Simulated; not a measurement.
## Structure search for Sc3Ge

Theory: DFT PBE, scalar-relativistic, plane waves, PAW. All cells share a 420 eV cutoff and Γ-centred k meshes spaced at most about 0.3 Å⁻¹ (about 0.25 or finer for metals, 2π included). Spin is collinear in cells that carry moments; the others ran without spin or lost their moments.

Formation energies are uncorrected and refer to the elements' standard structures at the same level.

Temperature and zero-point effects are left out. Only the structures computed here compete, so a lower one can exist. The magnetic state reached may not be the lowest.

Invented guesses were relaxed alike, and ends that match in structure, energy and magnetic state were merged. ΔE counts from the first row. Coordination counts Sc atoms around Ge (those within 1.25 times the shortest such distance or 1.15 times the sum of covalent radii; a plus sign parts nearer from farther groups). The ends were matched against large subsets of the Crystallography Open Database and the Materials Project, so a missing match doesn't prove that a structure is unreported.

```tsv
#	reached from	type and space group	atoms	Å³/atom	coordination	ΔE (meV/atom)	gap on mesh (eV)	moments	in databases
1	Fe3Pt type (P4/mmm), changed on relaxing	Cu3Au (L1_2), Pm-3m (No. 221)	4	20.8	Ge 12	0	0.00	parallel, 0.5 μB	no match
2	a relaxed cell, shaken at random and relaxed again	Pmma (No. 51)	8	21.8	Ge 9	43	0.00	none	no match
3	Al3Cu type (P4/mmm)	P4/mmm (No. 123)	4	21.9	Ge 8	82	0.00	none	no match
4	MgSn3 type (P-6m2)	P-6m2 (No. 187)	4	22.4	Ge 6	174	0.00	none	no match
5	Sn3Bi type (Fm-3m)	BiF3 (D0_3), Fm-3m (No. 225)	4	20.6	Ge 8+6	190	0.00	parallel, 0.4 μB	no match
6	random cell	P4/mmm (No. 123)	4	24.3	Ge 4	530	0.00	none	no match
```

The lowest: Space group Pm-3m (No. 221), cubic, a = 4.364 Å. Around Sc lie 4 Ge at 3.09 Å and 8 Sc at 3.09 Å; Ge has 12 Sc at 3.09 Å. Its energy over the elements is −0.40 eV/atom. It lies below the elements, which doesn't yet make it stable against other compounds or structures. An observed structure of this formula, if there is one, may be missing.

```
Sc Ge
1.0
     4.36432    0.00000    0.00000
     0.00000    4.36432    0.00000
     0.00000    0.00000    4.36432
Sc Ge
3 1
Direct
  0.00000 0.00000 0.50000
  0.00000 0.50000 0.00000
  0.50000 0.00000 0.00000
  0.50000 0.50000 0.50000
```

The second: Space group Pmma (No. 51), orthorhombic, a = 7.384 Å, b = 3.220 Å, c = 7.329 Å. Around Sc on a site of symmetry mm2 lie 1 Ge at 2.95 Å, 10 Sc at 3.22–3.27 Å and 2 Sc at 3.72 Å; Sc on a site of symmetry m is surrounded by 4 Ge at 2.87–3.01 Å and 8 Sc at 3.11–3.27 Å; around Ge lie 9 Sc at 2.87–3.01 Å and 2 Ge at 3.22 Å. Counting Sc atoms around Ge, the first has Ge 12 and the second has Ge 9. Shaken at random and relaxed again, row 3 falls into row 2, 39 meV/atom lower, so it is a saddle point or a shallow minimum. Cells without such a test can be saddle points.

Space group Pmma (No. 51). a = 7.384 Å, b = 3.220 Å, c = 7.329 Å, α = 90.00°, β = 90.00°, γ = 90.00°
| atom | site | symmetry | x | y | z |
| --- | --- | --- | --- | --- | --- |
| Sc | 2e | mm2 | 0.2500 | 0.0000 | 0.5330 |
| Sc | 4j | .m. | 0.0385 | 0.5000 | 0.2084 |
| Ge | 2e | mm2 | 0.2500 | 0.0000 | 0.9348 |

Some candidate types were left out of the draw beforehand, so a known form may be missing.
